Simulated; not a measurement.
CaCl2 built on the 3R-MoS2 prototype, relaxed with r2SCAN+rVV10: 8 runs, each a construction of maximally localised Wannier functions. The symmetry is R3m (No. 160, trigonal); a = 3.884 Å, c = 18.645 Å in the conventional setting, 27.06 Å³ an atom. Ca is surrounded by 6 Cl at 2.76 Å; Cl is surrounded by 3 Ca at 2.76 Å. The cell comes from a prototype generator: it can be a known phase or a hypothetical one. Spin polarisation is off.

```xyz
3
Lattice="1.9419 1.1211 6.2149 -1.9419 1.1211 6.2149 0.0000 -2.2423 6.2149" Properties=species:S:1:pos:R:3 pbc="T T T"
Ca    0.0000    0.0000    0.0009
Cl    0.0000    0.0000    7.8261
Cl    0.0000    0.0000    4.6028
```

Windows count from the top of the filled bands; a dash means that no such window was set (without an outer window there is no disentanglement). Rows marked drawn have settings drawn at random (some not listed).

| functional | SCF mesh | trial orbitals | functions | mesh | window (eV) | frozen (eV) | settings | Ω total (Å²) | Ω invariant (Å²) | largest spread (Å²) | least projectability | interpolation miss of the model's filled bands (eV, to the nearest computed level) |
| --- | --- | --- | --- | --- | --- | --- | --- | --- | --- | --- | --- | --- |
| PBE | 6×6×6 | Cl s, Cl p | 8 | 6×6×6 | – | – | chosen | 8.65 | 7.24 | 1.11 | 0.95 | 0.002 |
| PBE | 6×6×6 | Cl s, Cl p | 8 | 4×4×4 | – | – | drawn | 8.40 | 7.00 | 1.08 | 0.95 | 0.017 |
| PBE | 6×6×6 | Cl p | 6 | 6×6×6 | – | – | chosen | 8.64 | 8.60 | 1.45 | 0.92 | 0.002 |
| r2SCAN | 6×6×6 | Cl s, Cl p | 8 | 6×6×6 | – | – | chosen | 8.51 | 7.08 | 1.09 | 0.96 | 0.001 |
| r2SCAN | 6×6×6 | Cl p | 6 | 6×6×6 | – | – | chosen | 8.48 | 8.44 | 1.42 | 0.92 | 0.001 |
| HSE06 | 6×6×6 | Cl s, Cl p | 8 | 6×6×6 | – | – | chosen | 8.42 | 7.00 | 1.08 | 0.96 | – |
| PBE | 6×6×6 | Cl s, Cl p (loose tolerance) | 8 | 6×6×6 | – | – | drawn | 8.65 | 7.24 | 1.11 | 0.95 | 0.002 |

Problem. Estimate from these rows what the further settings give.
```json
{"functional": "PBE", "SCF mesh": "6×6×6", "trial orbitals": "Cl s, Cl p", "functions": "8", "mesh": "8×8×8", "window (eV)": "–", "frozen (eV)": "–", "settings": "chosen"}
```

Solution.

| functional | SCF mesh | trial orbitals | functions | mesh | window (eV) | frozen (eV) | settings | Ω total (Å²) | Ω invariant (Å²) | largest spread (Å²) | least projectability | interpolation miss of the model's filled bands (eV, to the nearest computed level) |
| --- | --- | --- | --- | --- | --- | --- | --- | --- | --- | --- | --- | --- |
| PBE | 6×6×6 | Cl s, Cl p | 8 | 8×8×8 | – | – | chosen | 8.74 | 7.33 | 1.12 | 0.95 | 0.000 |

A dash in the last column means that the miss wasn't evaluated.

For Cl s, Cl p with PBE the spread goes 8.65 Å² (6×6×6), 8.74 Å² (8×8×8): finite differences on a coarse mesh understate it.

Cost: 8 timed runs behind this (inputs of 3 atoms) took 3.1 s to 5.1 min of wall time each (median 4.6 s), on 4 threads of Arm Neoverse V2. Launch command: `dft run input.yaml --threads 4 --pin off --max-ram 3686MiB --backend cpu --events-out ev --progress --plain --runs-dir out`. The hosts were shared with other jobs. The program was a development build.
